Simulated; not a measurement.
# CdI2: a single-point run

The task is a single-point run on CdI2. The structure is shown as the input types it. The cell is built on a prototype (3R-MoS2 type) and needn't be the phase found in nature.

Method: density functional or hybrid calculation with the settings of its input, plane waves (as first typed).

2 further runs of the same task are left out: 2 that didn't finish.

## (1) The system as given

It takes space group R3m (No. 160, trigonal). Conventional cell: a = 4.127 Å, b = 4.127 Å, c = 21.726 Å, α = 90.00°, β = 90.00°, γ = 120.00°. Around Cd (site symmetry 3m) lie 6 I at 3.04 Å. Around I (site symmetry 3m) lie 3 Cd at 3.04 Å.

Structure file:

```
Cd I
1.0
     2.06349    1.19136    7.24194
    -2.06349    1.19136    7.24194
     0.00000   -2.38271    7.24194
Cd I
1 2
Cartesian
  0.0000 0.0000 0.0009
  0.0000 0.0000 9.1270
  0.0000 0.0000 5.3560
```

## (2) The calculation

input.yaml reads:

```yaml
crystal:
  lattice:
    - [2.0634915987, 1.19135743, 7.2419392118]
    - [-2.0634915987, 1.19135743, 7.2419392118]
    - [0.0, -2.3827148599, 7.2419392118]
  atoms:
    - { symbol: Cd, position: [3.96899e-05, 3.96899e-05, 3.96899e-05] }
    - { symbol: I, position: [0.4201003335, 0.4201003335, 0.4201003335] }
    - { symbol: I, position: [0.2465266433, 0.2465266433, 0.2465266433] }
kpoints:
  mp_grid: { grid: [1, 1, 1] }
hamiltonian:
  xc: pbe
scf:
  occupations: { method: fixed }
  n_extra_bands: 4
output:
  forces: true
  stress: true
  eigenvalues: true
```

The run is started by

```sh
> dft run input.yaml --threads 4 --pin off --max-ram 3686MiB --backend cpu --events-out ev --progress --plain --runs-dir out
```

**Question.** How will this run end, and is anything wrong with its input?

The run converged and reported no error. It gives a pressure of 23 GPa, which is large; a structure far from rest gives such values too, whatever the setting.

In the input, kpoints.mp_grid.grid is [1, 1, 1]. One k-point can't sample the Brillouin zone of so small a cell.

Run again and compare: set kpoints.mp_grid.grid to [6, 6, 6].

Timing: of two timed runs behind this (inputs of 3 atoms), the shorter needed 1.3 s of wall time and the longer 4.4 s, on 4 threads (processor not recorded). For example: PBE single point, 4.4 s. The program was a development build.
